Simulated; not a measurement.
## InS$_{2}$F: reading a single point

```
In F S
1.0
    -0.08175    5.62989   -0.03628
     5.65055   -0.08175   -0.03670
     2.81957    2.80883   -5.40641
In F S
2 2 4
Direct
  0.48286 0.50246 0.04322
  0.24395 0.78513 0.51352
  0.00819 0.96978 0.98385
  0.77297 0.27746 0.50774
  0.38050 0.38628 0.69651
  0.62866 0.06772 0.29911
  0.94072 0.92092 0.69639
  0.17317 0.63901 0.23388
```

Level: r2SCAN, no spin polarisation; 500 eV; 4×4×4 (shifted by 0, 0.5, 0 steps) mesh; gaussian occupations (width 0.0604 eV); the program, fixed geometry.

**Question.** Metal or insulator?

**Answer.** It is a metal on this mesh, though the bands barely overlap, with about 8.5 states/eV a cell as the mean within 0.25 eV of the Fermi level, mostly S p (72 %) and F p (22 %).

**Question.** What does the stress say?

**Answer.** The pressure is 14.6 GPa (compression positive), so with the atoms held at these fractions the cell would first expand; the forces are large, so a full relaxation may end otherwise. The principal stresses 0.9, 10.2, 32.6 GPa differ, so its shape would change too.

**Question.** Which atom feels the largest force, and which way?

**Answer.** The largest is on S7: 9.06 eV/Å, components (4.91, -5.63, -5.12). It makes 172° with the line to a nearest neighbour, In2 at 2.03 Å, pointing away from it.

**Question.** Is it stable against the elements?

**Answer.** 0.38 eV an atom against the elements' usual phases (free molecules for gases, crystals otherwise, with no correction for O₂ or N₂), so at this geometry it isn't bound against them. Relaxing would lower it.

Origin: a known structure type with other elements, at an estimated volume, so it need not be a known compound. Caveats: many states at the Fermi level without spin polarisation, so a magnetic state may lie lower; the k mesh is coarse if the cell is a metal; atoms or cell far from equilibrium.

The run behind this (8 atoms in its input) took 69 s on one thread (processor not recorded). Launch command: `dft run input.yaml --threads 1 --pin off --max-ram 2560MiB --backend cpu --events-out ev --progress --plain --runs-dir out`. The program was a development build.
